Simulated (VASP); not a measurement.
# InAs: elastic tensor

InAs, F-43m (no. 216), 2 atoms in the cell. LDA, elastic tensor by finite differences; PAW potentials In_d, As (LDA set).

Geometry: relaxed with this functional.

## Input

INCAR:
```
PREC = Accurate
ENCUT = 530
EDIFF = 1E-8
ISMEAR = 0
SIGMA = 0.02
LREAL = F
LASPH = T
ALGO = Normal
NELM = 120
LWAVE = F
LCHARG = F
GGA = CA
IBRION = 6
NFREE = 2
POTIM = 0.015
NSW = 1
ISIF = 3
KPAR = 2
```

KPOINTS:
```
Automatic mesh
0
Gamma
  10 10 10
  0 0 0
```

POSCAR:
```
InAs
1.0
    0.0000000000      3.0161013825      3.0161013825
    3.0161013825      0.0000000000      3.0161013825
    3.0161013825      3.0161013825      0.0000000000
In As
1 1
Direct
    0.0000000000      0.0000000000      0.0000000000
    0.7500000000      0.7500000000      0.7500000000
```

Commands:
```
cat potpaw_LDA.64/In_d/POTCAR potpaw_LDA.64/As/POTCAR > POTCAR
mpirun -np 2 vasp_std > vasp.out
```

## Result

- Bulk modulus (GPa): 60.3
- Shear modulus (GPa): 27.0
- Lowest eigenvalue of the elastic tensor (GPa): 35.2
- Young's modulus (GPa): 70.5
- Poisson's ratio: 0.305

Elastic tensor (GPa):

|  | xx | yy | zz | yz | xz | xy |
|---|---|---|---|---|---|---|
| xx | 83.8 | 48.6 | 48.6 | -0.0 | -0.0 | -0.0 |
| yy | 48.6 | 83.8 | 48.6 | -0.0 | -0.0 | -0.0 |
| zz | 48.6 | 48.6 | 83.8 | -0.0 | -0.0 | -0.0 |
| yz | -0.0 | -0.0 | -0.0 | 36.0 | -0.0 | 0.0 |
| xz | -0.0 | -0.0 | -0.0 | -0.0 | 36.0 | 0.0 |
| xy | -0.0 | -0.0 | -0.0 | 0.0 | 0.0 | 36.0 |

Limits: this mesh shows next to no band gap under this functional, though the smearing is one for insulators; the cell was relaxed beforehand at a higher cutoff and on a dense mesh; whether these settings would do for relaxing it wasn't tried.

VASP 6.6.1 took 331 s on 2 cores (Intel Xeon 6975P-C (Granite Rapids)), a shared host.
